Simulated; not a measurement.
The calculation used an electronic-structure code, DFT PBE, scalar-relativistic, plane waves, PAW. Settings: cutoff 420 eV, Γ-centred meshes spaced at most about 0.3 Å⁻¹, and about 0.25 Å⁻¹ or finer for metals (2π included), Gaussian smearing. No spin polarisation.

These are static total energies at zero pressure.

Question: Which of these relaxed structures of Ga2TeO2 is the lowest in energy?
A.

```cif
data_structure
_symmetry_space_group_name_H-M 'I4/mmm'
_symmetry_Int_Tables_number 139
_cell_length_a 3.5913
_cell_length_b 3.5913
_cell_length_c 12.4119
_cell_angle_alpha 90.000
_cell_angle_beta 90.000
_cell_angle_gamma 90.000
_cell_volume 160.08
loop_
_atom_site_label
_atom_site_type_symbol
_atom_site_symmetry_multiplicity
_atom_site_Wyckoff_symbol
_atom_site_fract_x
_atom_site_fract_y
_atom_site_fract_z
_atom_site_occupancy
Ga1 Ga 4 e 0.00000 0.00000 0.32459 1
Te1 Te 2 a 0.00000 0.00000 0.00000 1
O1 O 4 d 0.00000 0.50000 0.25000 1
```

B.

```cif
data_structure
_symmetry_space_group_name_H-M 'P-3m1'
_symmetry_Int_Tables_number 164
_cell_length_a 3.6692
_cell_length_b 3.6692
_cell_length_c 7.3290
_cell_angle_alpha 90.000
_cell_angle_beta 90.000
_cell_angle_gamma 120.000
_cell_volume 85.45
loop_
_atom_site_label
_atom_site_type_symbol
_atom_site_symmetry_multiplicity
_atom_site_Wyckoff_symbol
_atom_site_fract_x
_atom_site_fract_y
_atom_site_fract_z
_atom_site_occupancy
Ga1 Ga 2 d 0.66667 0.33333 0.36331 1
Te1 Te 1 a 0.00000 0.00000 0.00000 1
O1 O 2 d 0.66667 0.33333 0.85646 1
```

C.

```cif
data_structure
_symmetry_space_group_name_H-M 'P4/mmm'
_symmetry_Int_Tables_number 123
_cell_length_a 3.4744
_cell_length_b 3.4744
_cell_length_c 8.1093
_cell_angle_alpha 90.000
_cell_angle_beta 90.000
_cell_angle_gamma 90.000
_cell_volume 97.89
loop_
_atom_site_label
_atom_site_type_symbol
_atom_site_symmetry_multiplicity
_atom_site_Wyckoff_symbol
_atom_site_fract_x
_atom_site_fract_y
_atom_site_fract_z
_atom_site_occupancy
Ga1 Ga 2 h 0.50000 0.50000 0.35042 1
Te1 Te 1 c 0.50000 0.50000 0.00000 1
O1 O 2 e 0.50000 0.00000 0.50000 1
```

D.

```cif
data_structure
_symmetry_space_group_name_H-M 'P6_3/mmc'
_symmetry_Int_Tables_number 194
_cell_length_a 3.2256
_cell_length_b 3.2256
_cell_length_c 20.0647
_cell_angle_alpha 90.000
_cell_angle_beta 90.000
_cell_angle_gamma 120.000
_cell_volume 180.80
loop_
_atom_site_label
_atom_site_type_symbol
_atom_site_symmetry_multiplicity
_atom_site_Wyckoff_symbol
_atom_site_fract_x
_atom_site_fract_y
_atom_site_fract_z
_atom_site_occupancy
Ga1 Ga 4 e 0.00000 0.00000 0.62358 1
Te1 Te 2 d 0.66667 0.33333 0.25000 1
O1 O 4 f 0.66667 0.33333 0.59187 1
```

E.

```cif
data_structure
_symmetry_space_group_name_H-M 'I4/mmm'
_symmetry_Int_Tables_number 139
_cell_length_a 4.0250
_cell_length_b 4.0250
_cell_length_c 10.8419
_cell_angle_alpha 90.000
_cell_angle_beta 90.000
_cell_angle_gamma 90.000
_cell_volume 175.64
loop_
_atom_site_label
_atom_site_type_symbol
_atom_site_symmetry_multiplicity
_atom_site_Wyckoff_symbol
_atom_site_fract_x
_atom_site_fract_y
_atom_site_fract_z
_atom_site_occupancy
Ga1 Ga 4 d 0.50000 0.00000 0.25000 1
Te1 Te 2 a 0.00000 0.00000 0.00000 1
O1 O 4 e 0.00000 0.00000 0.28956 1
```

Answer: D. The next of these, A, lies 32 meV/atom higher. Forms: D P6_3/mmc; A I4/mmm; E I4/mmm; C P4/mmm; B P-3m1. All come from invented guesses.

No dispersion correction is applied, so the spacing and binding between layers, chains or molecules are poorly described (P6_3/mmc, I4/mmm at 16.0 Å³/atom, I4/mmm at 17.6 Å³/atom), and this can change margins and order among such cells. These runs have no spin–orbit coupling, which can matter for Te. Cells relaxed within their symmetry can be saddle points. Some candidate types were left out of the draw beforehand, so a known form may be missing.
